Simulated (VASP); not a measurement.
# VASP inputs for BAs (distorted CsCl)

INCAR

```
IBRION = -1
PREC = Accurate
EDIFF = 1E-7
ENCUT = 520
NSW = 0
ISMEAR = -1
SIGMA = 0.02
NELM = 120
ISIF = 2
GGA = PS
LWAVE = .FALSE.
LASPH = .TRUE.
LCHARG = .TRUE.
LREAL = .FALSE.
LELF = .TRUE.
NBANDS = 11
```

KPOINTS

```
KPOINTS created by Atomic Simulation Environment
0
Gamma
8 8 8
0 0 0
```

POSCAR

```
B  As
 1.0000000000000000
     2.9121000000000001   -0.0706000000000000    0.0168000000000000
    -0.0706000000000000    3.0192999999999999   -0.0127000000000000
     0.0168000000000000   -0.0127000000000000    2.8191000000000002
 B   As
   1   1
Cartesian
  2.9141802499999998 -0.0663009200000000  2.8253171600000000
  1.4156672299999999  1.5025448599999998  1.3840389800000001
```

VASP ran with the recommended PBE PAW datasets (8 valence electrons in the cell).

Question: Predict the results.

Answer: gap between bands v and c on the k mesh -5.44 eV (bands overlap: a metal); least direct gap on the k mesh 0.10 eV; pressure -1.3 GPa; largest force 0.03 eV/Å.

Timing: the PBEsol single point behind this (2 atoms in its input) took 15 s of wall time on one MPI rank of Intel Xeon 6975P-C. Command: `mpirun -np 1 vasp_std`. The host was shared with other jobs.
